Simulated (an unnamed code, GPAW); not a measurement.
Te$_{2}$Pd: GLLB-SC, run from Python

These are simulated results from GPAW 26.7.0, not measurements. The cell was built from a prototype and was relaxed with r2SCAN in plane waves (unnamed code). It may be hypothetical. It is a single sheet, repeated along a and b, with vacuum along c. All runs are without spin polarisation.

In-plane lattice: a = 3.988 Å, b = 3.988 Å, γ = 120.0°; thickness between the outer nuclei 2.78 Å. Pd has 6 Te at 2.69 Å; Te has 3 Pd at 2.69 Å.

GLLB-SC is a model potential. Its fundamental gap is the Kohn-Sham gap plus a derivative discontinuity, which the script evaluates at the band edges among the listed k points. Its total energy isn't variational and serves nothing here.

run.py reads:

```python
import json
from ase import Atoms
from gpaw import GPAW, PW, FermiDirac

atoms = Atoms(['Pd', 'Te', 'Te'],
              cell=[[3.987589, -0.0, -0.0], [-1.993795, 3.453354, 0.0], [-0.0, 0.0, 30.618455]],
              scaled_positions=[[0.0, 0.0, 0.29394], [0.333333, 0.666667, 0.339366], [0.666667, 0.333333, 0.248515]],
              pbc=True)
calc = GPAW(mode=PW(400), xc='GLLBSC', kpts={'size': (6, 6, 1), 'gamma': True},
            occupations=FermiDirac(0.02), maxiter=100, legacy_gpaw=True, txt='gpaw.txt')
atoms.calc = calc
res = {'energy': atoms.get_potential_energy(force_consistent=True)}
res['electrons'] = calc.get_number_of_electrons()
res['k'] = calc.get_ibz_k_points().tolist()
res['levels'] = [calc.get_eigenvalues(kpt=i).tolist() for i in range(len(res['k']))]
points = [[0.0, 0.0, 0.0], [0.5, 0.0, 0.0], [0.333333, 0.333333, 0.0], [0.0, 0.216146, 0.0], [0.2, 0.0, 0.0]]
bands = calc.fixed_density(kpts=points, symmetry='off', nbands=round(res['electrons']) // 2 + 6, convergence={'bands': -2}, txt='bands.txt')
res['points'] = [bands.get_eigenvalues(kpt=i).tolist() for i in range(len(points))]
homo, lumo = bands.get_homo_lumo()
potential = calc.hamiltonian.xc.response.calculate_discontinuity_potential(homo, lumo)
res['discontinuity'] = bands.hamiltonian.xc.response.calculate_discontinuity(potential)
json.dump(res, open('results.json', 'w'))
print('free energy (eV):', round(res['energy'], 5))
```

Command: `python run.py`.

The log gpaw.txt, trimmed of paths, versions and times, then the last line on the terminal. An iter line gives the energy in eV and the logarithms of the changes of orbitals (plane waves alone) and density (c: converged):

```
___ ___ ___ _ _ _
 |   |   |_  | | | |

 | | | | | . | | | |

 |__ |  _|___|_____|  26.7.0
 |___|_|

Input parameters:
  kpts: {gamma: True,
         size: (6, 6, 1)}
  maxiter: 100
  mode: {ecut: 400.0,
         name: pw}
  occupations: {fixmagmom: False,
                name: fermi-dirac,
                width: 0.02}
  xc: GLLBSC

System changes: positions, numbers, cell, pbc, initial_charges, initial_magmoms

Initialize ...

species:
  Pd:
    name:    Palladium
    Z:       46.0
    valence: 16
    core:    30
    charge:  0.0  # [|e|]
    compensation charges:
      type: gauss
      rc: 0.38  # [Å]
      lmax: 2
    cutoffs:
      filter: 2.38  # [Å]
      core: 2.28  # [Å]
    projectors
    | kind |    occ | energy [eV] | rcut [Å] |

    |------|--------|-------------|----------|

    |   5s |  0.000 |      -6.885 |    1.228 |

    |   4p |  6.000 |     -55.217 |    1.360 |

    |   5p |  0.000 |      -2.454 |    1.360 |

    |   4d | 10.000 |      -8.435 |    1.228 |

    |    s |        |      20.327 |    1.228 |

    |    d |        |      18.777 |    1.228 |

    Using partial waves for Pd as LCAO basis

  Te:
    name:    Tellurium
    Z:       52.0
    valence: 6
    core:    46
    charge:  0.0  # [|e|]
    compensation charges:
      type: gauss
      rc: 0.36  # [Å]
      lmax: 2
    cutoffs:
      filter: 2.09  # [Å]
      core: 3.17  # [Å]
    projectors
    | kind |    occ | energy [eV] | rcut [Å] |

    |------|--------|-------------|----------|

    |   5s |  2.000 |     -17.259 |    1.180 |

    |   5p |  4.000 |      -8.515 |    1.196 |

    |    s |        |       9.952 |    1.180 |

    |    p |        |      18.697 |    1.196 |

    |    d |        |       0.000 |    1.238 |

    Using partial waves for Te as LCAO basis

Reference energy: -506583.427005  # eV

Spin-paired calculation

Convergence criteria:
 Maximum [total energy] change in last 3 cyles: 0.0005 eV / valence electron
 Maximum integral of absolute [dens]ity change: 0.0001 electrons / valence electron
 Maximum integral of absolute [eigenst]ate change: 4e-08 eV^2 / valence electron
 Maximum number of scf [iter]ations: 100
 (Square brackets indicate name in SCF output, whereas a 'c' in
 the SCF output indicates the quantity has converged.)

Symmetries present (total): 1

  ( 1  0  0)
  ( 0  1  0)
  ( 0  0  1)

36 k-points: 6 x 6 x 1 Monkhorst-Pack grid + [1/12,1/12,0.000000]
20 k-points in the irreducible part of the Brillouin zone
       k-points in crystal coordinates                weights
   0:     0.00000000    0.00000000    0.00000000          1/36
   1:     0.00000000    0.16666667    0.00000000          2/36
   2:     0.00000000    0.33333333    0.00000000          2/36
   3:     0.00000000    0.50000000    0.00000000          1/36
   4:     0.16666667   -0.33333333    0.00000000          2/36
   5:     0.16666667   -0.16666667    0.00000000          2/36
   6:     0.16666667    0.00000000    0.00000000          2/36
   7:     0.16666667    0.16666667    0.00000000          2/36
   8:     0.16666667    0.33333333    0.00000000          2/36
   9:     0.16666667    0.50000000    0.00000000          2/36
          ...
  19:     0.50000000    0.50000000    0.00000000          1/36

Wave functions: Plane wave expansion
  Cutoff energy: 400.000 eV
  Number of coefficients (min, max): 7598, 7791
  Pulay-stress correction: 0.000000 eV/Ang^3 (de/decut=0.000000)
  Using FFTW library
  ScaLapack parameters: grid=1x1, blocksize=None
  Wavefunction extrapolation:
    Improved wavefunction reuse through dual PAW basis

Occupation numbers: Fermi-Dirac:
  width: 0.0200  # eV

Eigensolver
   Davidson(niter=2)

Densities:
  Coarse grid: 20*20*144 grid
  Fine grid: 40*40*288 grid
  Total Charge: 0.000000

Density mixing:
  Method: separate
  Backend: msr1
  Linear mixing parameter: 0.05
  old densities: 10
  Width of damping distribution: 1.1
  Damping of long wavelength oscillations: 20

Hamiltonian:
  XC and Coulomb potentials evaluated on a 40*40*288 grid
  Using the GLLBSC Exchange-Correlation functional
  External potential:
    NoExternalPotential

XC parameters: GLLBSC functional being used consists of
  -----------------------------------------------------------------------
  | Weight | Module     | Description                                   |

  -----------------------------------------------------------------------
  |  1.000 | SCREENING  | GGA_X_PBE_SOL with 2 nearest neighbor stencil |

  |  1.000 | RESPONSE   | eps=0.0500 eV                                 |

  |  1.000 | XC         | GGA_C_PBE_SOL with 2 nearest neighbor stencil |

  -----------------------------------------------------------------------

Total number of cores used: 1

Number of atoms: 3
Number of atomic orbitals: 20
Number of bands in calculation: 20
Number of valence electrons: 28
Bands to converge: occupied

... initialized

Initializing position-dependent things.

Density initialized from atomic densities
Creating initial wave functions:
  20 bands from LCAO basis set
Positions:
   0 Pd     0.000000    0.000000    8.999989    ( 0.0000,  0.0000,  0.0000)
   1 Te    -0.000002    2.302237   10.390863    ( 0.0000,  0.0000,  0.0000)
   2 Te     1.993796    1.151117    7.609145    ( 0.0000,  0.0000,  0.0000)

Unit cell:
           periodic     x           y           z      points  spacing
  1. axis:    yes    3.987589   -0.000000   -0.000000    20     0.1727
  2. axis:    yes   -1.993795    3.453354    0.000000    20     0.1727
  3. axis:    yes   -0.000000    0.000000   30.618455   144     0.2126

  Lengths:   3.987589   3.987590  30.618455
  Angles:   90.000000  90.000000 120.000002

Effective grid spacing dv^(1/3) = 0.1942

iter:   1   -13.450411
iter:   2   -13.055149   -0.55  -1.16
iter:   3   -13.866304   -0.06  -1.17
iter:   4   -12.386403   -1.16  -1.19
iter:   5   -12.355968   -1.99  -1.61
iter:   6   -12.416933   -1.87  -1.68
iter:   7   -12.501908   -1.78  -1.98
iter:   8   -12.488876   -2.55  -1.83
iter:   9   -12.454081   -2.44  -1.93
iter:  10   -12.427386   -2.88  -2.63
iter:  11   -12.441628   -3.38  -2.64
iter:  12   -12.441058   -3.61  -2.87
iter:  13   -12.445127c  -3.85  -3.68
iter:  14   -12.445607c  -4.09  -3.61
iter:  15   -12.447265c  -4.31  -3.80
iter:  16   -12.449835c  -4.50  -3.77
iter:  17   -12.457296c  -4.71  -3.91
iter:  18   -12.452108c  -4.95  -3.74
iter:  19   -12.450543c  -5.15  -4.03c
iter:  20   -12.451764c  -5.35  -3.88
iter:  21   -12.452978c  -5.53  -3.97
iter:  22   -12.456971c  -5.73  -4.12c
iter:  23   -12.457538c  -5.91  -4.34c
iter:  24   -12.456399c  -6.09  -4.51c
iter:  25   -12.456590c  -6.27  -5.40c
iter:  26   -12.456560c  -6.44  -5.44c
iter:  27   -12.456555c  -6.62  -5.88c
iter:  28   -12.456631c  -6.79  -5.95c
iter:  29   -12.456629c  -6.95  -6.11c
iter:  30   -12.456648c  -7.12  -6.69c
iter:  31   -12.456649c  -7.29  -6.78c
iter:  32   -12.456651c  -7.46c -6.88c

Converged after 32 iterations.

Energy contributions relative to reference atoms: (reference = -506583.427005)

Kinetic:        +61.742826
Potential:      -61.947905
External:        +0.000000
XC:             -10.820379
Entropy (-ST):   -0.000007
Local:           -1.431189
SIC:             +0.000000
--------------------------
Free energy:    -12.456654
Extrapolated:   -12.456651

GLLBSC response reference energy: -2.85037 eV (from HOMO)

Showing only first 2 kpts
 Kpt  Band  Eigenvalues  Occupancy
  0    12     -2.85038    1.99973
  0    13     -2.85037    1.99973
  0    14     -1.26553    0.00000
  0    15     -1.26547    0.00000

  1    12     -3.30205    2.00000
  1    13     -3.26858    2.00000
  1    14     -2.46691    0.00007
  1    15     -1.42260    0.00000

Fermi level: -2.67224

Gap: 0.383 eV
Transition (v -> c):
  (s=0, k=0, n=13, [0.00, 0.00, 0.00]) -> (s=0, k=6, n=14, [0.17, 0.00, 0.00])
Direct/indirect transitions are different
Direct gap: 0.801 eV
Transition at: (s=0, k=6, n=13, [0.17, 0.00, 0.00])

free energy (eV): -12.45665
```

The gap in the log is over the mesh alone; results.json adds the listed points. GLLB-SC gives a gap of 0.23 eV (0.162 eV Kohn-Sham over the listed points plus 0.072 eV discontinuity). On the same cell, plane-wave PBE (unnamed code, 12×12×1 k points and the special points) gives a gap of 0.20 eV and r2SCAN a gap of 0.33 eV; on shared hosts these took about 20 and 55 core-seconds on the 3-atom cell. Spin-orbit coupling, left out in all these runs, can cut or reorder the gap by tenths of an eV, up to about 1 eV with Pb or Bi.

Spin-orbit coupling is left out, which matters wherever the heavy atoms make up the band edges.
